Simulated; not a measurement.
Computed with DFT PBE, scalar-relativistic, plane waves, PAW. All cells share a 420 eV cutoff and Γ-centred k meshes spaced about 0.3 Å⁻¹ or finer (0.25 for metals, 2π included). No spin polarisation.

Relaxed structures of Si5C3, with energies over the first row. Coordination counts C atoms around Si (those within 1.25 times the shortest such distance or 1.15 times the sum of covalent radii; the shortest distance is added where it is long for a bond; a slash parts the counts of unlike sites).

```csv
#,form,sites,V (Å³/atom),coordination,ΔE (meV/atom)
1,P-4m2,"Si 2g, 2g, 1a; C 2f, 1d",12.4,Si 2/4/8 from 3.5 Å,0
2,R3m,"Si 3a, 3a, 3a, 3a, 3a; C 3a, 3a, 3a",12.2,Si 1/3/4/6 from 3.5 Å,4
3,P3m1,"Si 1a, 1b, 1c, 1b, 1b; C 1a, 1b, 1c",12.2,Si 1/3/4/6 from 3.5 Å,24
```

A further structure, relaxed alike:

```xyz
8
Lattice="4.6662 0.0000 0.0000 0.0000 4.6662 0.0000 0.0000 0.0000 4.6662" Properties=species:S:1:pos:R:3 pbc="T T T"
Si    0.0000    0.0000    0.0000
Si    3.4021    1.2640    3.4021
Si    1.2640    3.4021    3.4021
Si    3.4021    3.4021    1.2640
Si    1.2640    1.2640    1.2640
C     2.3331    2.3331    0.0000
C     2.3331    0.0000    2.3331
C     0.0000    2.3331    2.3331
```

**Question.** Where does it fall in the ranking, and at what energy?

**Answer.** It is the highest, 116 meV/atom above row 1, with space group P-43m (No. 215) and 12.7 Å³/atom. Counting C atoms around Si, this cell has Si 3/12 from 3.3 Å and row 1 has Si 2/4/8 from 3.5 Å. This cell holds Si–Si units of three or more atoms (shortest 2.19 Å); row 1 holds Si–Si nets (shortest 2.28 Å). Si on a site of symmetry -43m has 4 Si at 2.19 Å; Si on a site of symmetry 3m is surrounded by 3 C at 1.97 Å and 1 Si at 2.19 Å; around C lie 4 Si at 1.97 Å.

Even the lowest cell shown lies +0.09 eV/atom against the elements' standard structures at this level. For metals, differences of a few meV/atom aren't resolved. Trial moments fell under 0.15 μB along the way in P-4m2, R3m, P3m1 and P-43m; another start might hold them. With atoms moved at random, row 1 ended within 5 meV/atom of its own energy, in a cell of lower symmetry. Other cells relaxed within their symmetry can be saddle points. Some structure types and database cells were kept out of the candidates from the start, so a known form may be missing.

Wall-clock times, where recorded: PBE single point (8 runs, 8 atoms), 8.5 to 44 s each on one thread; PBE cell relaxation (4 runs, 8 atoms), 39 s to 11 min each on one thread; PBE phonon run, 6.4 min on 3 threads. They ran on Arm Neoverse V1. Launch command of the longest: `dft run input.yaml --threads 1 --pin off --max-ram 2560MiB --backend cpu --events-out ev --progress --plain --runs-dir out`. Each time covers all that its run computed. The hosts were shared with other jobs. The program was a development build.
